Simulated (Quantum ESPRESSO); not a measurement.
A calculation with Quantum ESPRESSO 7.5 of SiSe2 (native input, structure typed inline):

The input pw.in:

```
&CONTROL
  calculation = 'scf'
  prefix = 'pwscf'
  outdir = './tmp'
  pseudo_dir = './pseudo'
  tprnfor = .true.
  tstress = .true.
  disk_io = 'nowf'
/
&SYSTEM
  ibrav = 0
  nat = 3
  ntyp = 2
  ecutwfc = 55
  ecutrho = 440
  nbnd = 14
  occupations = 'smearing'
  smearing = 'fd'
  degauss = 0.00367493
/
&ELECTRONS
  conv_thr = 6d-10
  electron_maxstep = 120
  mixing_beta = 0.5
/
ATOMIC_SPECIES
Si    28.0850 Si.pbe-n-rrkjus_psl.1.0.0.UPF
Se    78.9710 Se_pbe_v1.uspp.F.UPF
CELL_PARAMETERS angstrom
   0.0000000000    3.2965007400    3.2965007400
   3.2965007400    0.0000000000    3.2965007400
   3.2965007400    3.2965007400    0.0000000000
ATOMIC_POSITIONS crystal
Si     0.0000000000    0.0000000000    0.0000000000
Se     0.7500000000    0.7500000000    0.7500000000
Se     0.2500000000    0.2500000000    0.2500000000
K_POINTS automatic
7 7 7 0 0 0
```

Potentials or basis: SSSP 1.3 efficiency PBE.

The run is started by

```sh
$ OMP_NUM_THREADS=1 pw.x -in pw.in > pw.out
```

The cell was built by a generator and needn't be a form met in nature.

Q: Write the same calculation in another form: ASE script, structure typed inline.

A: As run:

run.py

```python
import numpy as np
from ase.calculators.espresso import Espresso, EspressoProfile
from ase import Atoms

atoms = Atoms(['Si', 'Se', 'Se'],
              cell=[[0.0, 3.29650074, 3.29650074], [3.29650074, 0.0, 3.29650074], [3.29650074, 3.29650074, 0.0]],
              scaled_positions=[[0.0, 0.0, 0.0], [0.75, 0.75, 0.75], [0.25, 0.25, 0.25]],
              pbc=True)

input_data = {
    'control': {'calculation': 'scf', 'prefix': 'pwscf', 'outdir': './tmp', 'tprnfor': True, 'tstress': True, 'disk_io': 'nowf'},
    'system': {'ecutwfc': 55.0, 'ecutrho': 440.0, 'nbnd': 14, 'occupations': 'smearing', 'smearing': 'fd', 'degauss': 0.00367493},
    'electrons': {'conv_thr': 6e-10, 'electron_maxstep': 120, 'mixing_beta': 0.5},
}
pseudopotentials = {'Si': 'Si.pbe-n-rrkjus_psl.1.0.0.UPF', 'Se': 'Se_pbe_v1.uspp.F.UPF'}
profile = EspressoProfile(command='pw.x', pseudo_dir='pseudo')
dft = Espresso(profile=profile, input_data=input_data, pseudopotentials=pseudopotentials, kpts=(7, 7, 7), koffset=(0, 0, 0))
atoms.calc = dft

print(f'energy {atoms.get_potential_energy():.8f} eV')
print('forces (eV/A)')
print(np.round(atoms.get_forces(), 6))
print('stress (eV/A^3, Voigt)')
print(np.round(atoms.get_stress(), 8))
print(f'Fermi level {dft.get_fermi_level():.4f} eV')
```

Potentials or basis: SSSP 1.3 efficiency PBE.

Run with:

```bash
$ OMP_NUM_THREADS=1 python run.py
```

Both were run:

|  | native input, structure typed inline | ASE script, structure typed inline |
| --- | --- | --- |
| Pressure | -4.6 GPa | -4.6 GPa |
| Band gap on the k mesh | none (metal or under the smearing width) | none (metal or under the smearing width) |

Keys that steer only the numerical path or the files written may differ.

Run times: of two timed runs behind this (PBE single point; inputs of 3 atoms), the shorter took 24 s of wall time and the longer 25 s, on one thread of Intel Xeon Platinum 8488C (Sapphire Rapids). The hosts were shared, so the times are rough.
